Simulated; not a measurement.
Na₂BrF, ordered on the rocksalt lattice (P4/mmm) with 4 atoms a cell, relaxed with r2SCAN: 3 runs, each a calculation of independent-particle optics. The symmetry is P4/mmm (No. 123, tetragonal); a = 3.889 Å, c = 5.431 Å in the conventional setting, 20.53 Å³ an atom. F is surrounded by 6 Na at 2.72–2.75 Å; Na is surrounded by 2 F at 2.72 Å and 4 Br at 2.75 Å; Br is surrounded by 6 Na at 2.72–2.75 Å; Na is surrounded by 2 Br at 2.72 Å and 4 F at 2.75 Å. The cell comes from a prototype generator: it can be a known phase or a hypothetical one. Spin polarisation is off.

```yaml
crystal:
  lattice:
    - [3.88869, 0.00000, 0.00000]
    - [0.00000, 3.88869, 0.00000]
    - [0.00000, 0.00000, 5.43057]
  atoms:
    - { symbol: F, position: [0.00000, 0.00000, 0.00000] }
    - { symbol: Na, position: [0.00000, 0.00000, 0.50000] }
    - { symbol: Br, position: [0.50000, 0.50000, 0.50000] }
    - { symbol: Na, position: [0.50000, 0.50000, 0.00000] }
```

On meshes this coarse, single peaks can be features of the mesh. No local fields, no excitons; the zone sum runs over the cells of the mesh, and ε∞ includes the bands left out of the spectrum. Up to four peaks are listed, those above 15 % of the tallest and inside the complete range; the four can differ from row to row.

```json
{"functional": "PBE", "k mesh": "6×6×4", "broadening (eV)": "0.1", "scissors (eV)": "0.00", "range (eV)": "0–19", "direct gap on the mesh before scissors (eV)": "4.63", "ε∞ xx": "2.61", "ε∞ yy": "2.61", "ε∞ zz": "2.56", "complete up to (eV)": "19.0", "tallest peaks of mean ε₂ (eV)": "8.05 8.60 9.30 9.85"}
{"functional": "r2SCAN", "k mesh": "6×6×4", "broadening (eV)": "0.1", "scissors (eV)": "0.00", "range (eV)": "0–19", "direct gap on the mesh before scissors (eV)": "5.39", "ε∞ xx": "2.42", "ε∞ yy": "2.42", "ε∞ zz": "2.38", "complete up to (eV)": "19.0", "tallest peaks of mean ε₂ (eV)": "8.85 9.40 9.85 10.50"}
```

Question: Estimate from these rows what the further settings give.
```csv
functional,k mesh,broadening (eV),scissors (eV),range (eV)
PBE,6×6×4,0.1,1.45 (to HSE06),0–19
```

Answer:
```json
{"functional": "PBE", "k mesh": "6×6×4", "broadening (eV)": "0.1", "scissors (eV)": "1.45 (to HSE06)", "range (eV)": "0–19", "direct gap on the mesh before scissors (eV)": "4.63", "ε∞ xx": "2.40", "ε∞ yy": "2.40", "ε∞ zz": "2.36", "complete up to (eV)": "19.0", "tallest peaks of mean ε₂ (eV)": "9.50 10.10 10.75 11.30"}
```

Spin-orbit coupling is left out.

Timing: 3 timed runs behind this (inputs of 4 atoms) took 11 to 18 s of wall time each, on 4 threads of Arm Neoverse V2. Launch command: `dft run input.yaml --threads 4 --pin off --max-ram 3686MiB --backend cpu --events-out ev --progress --plain --runs-dir out`. The hosts were shared with other jobs. The program was a development build.
